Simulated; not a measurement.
All numbers below come from DFT PBE, scalar-relativistic, plane waves, PAW. All cells share a 420 eV cutoff and Γ-centred k meshes spaced at most about 0.3 Å⁻¹ (about 0.25 or finer for metals, 2π included). No spin polarisation in the final relaxations.

All energies are static (0 K, no zero-point motion).

Two relaxed structures of MgPbBr3:

A.

```
Mg Pb Br
1.0
     4.28781    0.00000    0.00000
     0.00000    4.28781    0.00000
     0.00000    0.00000   10.95725
Mg Pb Br
1 1 3
Direct
  0.50000 0.50000 0.00000
  0.00000 0.00000 0.00000
  0.00000 0.00000 0.73956
  0.00000 0.00000 0.26044
  0.00000 0.00000 0.50000
```

B.

```
Mg Pb Br
1.0
     6.35043    0.00000    0.00000
    -3.17521    5.49963    0.00000
     0.00000    0.00000    5.67130
Mg Pb Br
1 1 3
Direct
  0.00000 0.00000 0.00000
  0.00000 0.00000 0.50000
  0.50000 0.00000 0.00000
  0.00000 0.50000 0.00000
  0.50000 0.50000 0.00000
```

Question: Which is lower in energy, and by how much?

Answer: A is lower, by 75 meV/atom. A has space group P4/mmm (No. 123), 40.3 Å³/atom and no gap on its mesh; B has space group P6/mmm (No. 191), 39.6 Å³/atom and no gap. Counting Br atoms around Mg and Pb (those within 1.25 times the shortest such distance or 1.15 times the sum of covalent radii; the shortest distance is added where it is long for a bond), A has Mg 8 from 4.2 Å, Pb 2 and B has Mg 6 from 3.2 Å, Pb 12 from 4.3 Å. A holds Br–Br units of three or more atoms (shortest 2.62 Å); in B the shortest Br–Br distance is 3.18 Å. In A, around Mg lie 4 Pb at 3.03 Å; Pb is surrounded by 2 Br at 2.85 Å and 4 Mg at 3.03 Å; around Br on a site of symmetry 4mm lie 1 Br at 2.62 Å and 1 Pb at 2.85 Å; 1 more site not described. In B, around Mg lie 2 Pb at 2.84 Å and 6 Br at 3.18 Å; Pb is surrounded by 2 Mg at 2.84 Å; Br has 2 Mg at 3.18 Å and 4 Br at 3.18 Å. Both come from invented guesses. A third cell relaxed alike, in P4mm, lies 0.75 eV/atom below the lower of the two.

These runs have no spin–orbit coupling, which can matter for Pb. In P4/mmm, P6/mmm an odd number of electrons in the primitive cell allows no gap without spin; a larger cell or a magnetic state could open one. A magnetic state wasn't ruled out in cells without spin, among them P6/mmm. Cells relaxed within their symmetry can be saddle points.

Time and hardware: 3 of the runs behind this (PBE cell relaxation; inputs of 5 atoms) took 25 s to 2.6 min of wall time each, on one thread of Intel Xeon Platinum 8488C (Sapphire Rapids). Launch command: `dft run input.yaml --threads 1 --pin off --max-ram 2560MiB --backend cpu --events-out ev --progress --plain --runs-dir out`. The hosts were shared, and the program was a development build.
